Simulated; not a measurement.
The guess for Sn4Se3 was made by a generator: random cell by space group and Wyckoff sites (R-3m, No. 166). The dimensions are guesses.

```cif
data_structure
_symmetry_space_group_name_H-M 'P 1'
_symmetry_Int_Tables_number 1
_cell_length_a 7.3972
_cell_length_b 7.3972
_cell_length_c 7.3972
_cell_angle_alpha 50.532
_cell_angle_beta 50.532
_cell_angle_gamma 50.532
_cell_volume 222.26
loop_
_atom_site_label
_atom_site_type_symbol
_atom_site_fract_x
_atom_site_fract_y
_atom_site_fract_z
_atom_site_occupancy
Sn1 Sn 0.00000 0.00000 0.50000 1
Sn2 Sn 0.50000 0.00000 0.00000 1
Sn3 Sn 0.00000 0.50000 0.00000 1
Sn4 Sn 0.50000 0.50000 0.50000 1
Se1 Se 0.50000 0.50000 0.00000 1
Se2 Se 0.00000 0.50000 0.50000 1
Se3 Se 0.50000 0.00000 0.50000 1
```

Level of theory: DFT PBE, scalar-relativistic, plane waves, PAW. Cutoff 420 eV, Gaussian smearing, Γ-centred meshes. Cell and atoms relax first on a coarse mesh, the cell is then made exact in the group found at 0.06 to 0.08 Å, and last on a converged mesh; the steps can't lower the symmetry of their start. No spin polarisation.

A guess keeps its type if space group and coordination stay and the shape of the cell changes little (axis ratios within about 15 %, angles within 6°); the volume may change.

Question: Does this structure survive the relaxation?

Answer: It doesn't keep its type. The symmetry goes from R-3m (No. 166) to Pm-3m (No. 221). The volume per atom shrinks by 3.6 %, from 31.8 to 30.6 Å³. The shortest distance goes from 3.16 Å (Se–Se and Sn–Sn) to 2.99 Å (Sn–Se). Counting neighbours within 15 % of an atom's shortest distance, the start has Se 4, Sn 6 and the end Se 6, Sn 4/6. In detail, at the end around Sn on a site of symmetry 4/mmm lie 4 Se at 2.99 Å; around Sn on a site of symmetry m-3m lie 6 Se at 2.99 Å; Se has 6 Sn at 2.99 Å.

```
Sn Se
1.0
     5.98444    0.00000    0.00000
     0.00000    5.98444    0.00000
     0.00000    0.00000    5.98444
Sn Se
4 3
Direct
  0.00000 0.50000 0.00000
  0.00000 0.00000 0.50000
  0.50000 0.00000 0.00000
  0.50000 0.50000 0.50000
  0.50000 0.00000 0.50000
  0.50000 0.50000 0.00000
  0.00000 0.50000 0.50000
```

Formation energies are uncorrected and refer to the elements' standard structures at the same level. The references include grey tin.

Question: At what energy does it end?

Answer: −0.19 eV/atom.

The last run used a 6×6×6 mesh for its 7-atom cell and Gaussian smearing of 0.10 eV. The reference form of Se is held partly by dispersion forces, which this level lacks. Symmetry constrained the relaxation, so the result can be a saddle point. Another cell of the same search, in P4/nmm, lies 115 meV/atom lower, so this cell isn't the stable form at this level.

In counts of neighbours, a slash parts the counts of unlike sites.

Time and hardware: 3 of the runs behind this (PBE cell relaxation; inputs of 7 to 14 atoms) needed 4.1 to 24 min of wall time each, on one thread of Intel Xeon at 2.5 GHz (Skylake/Cascade Lake). Launch command: `dft run input.yaml --threads 1 --pin off --max-ram 2560MiB --backend cpu --events-out ev --progress --plain --runs-dir out`. The hosts were shared, and the program was a development build.
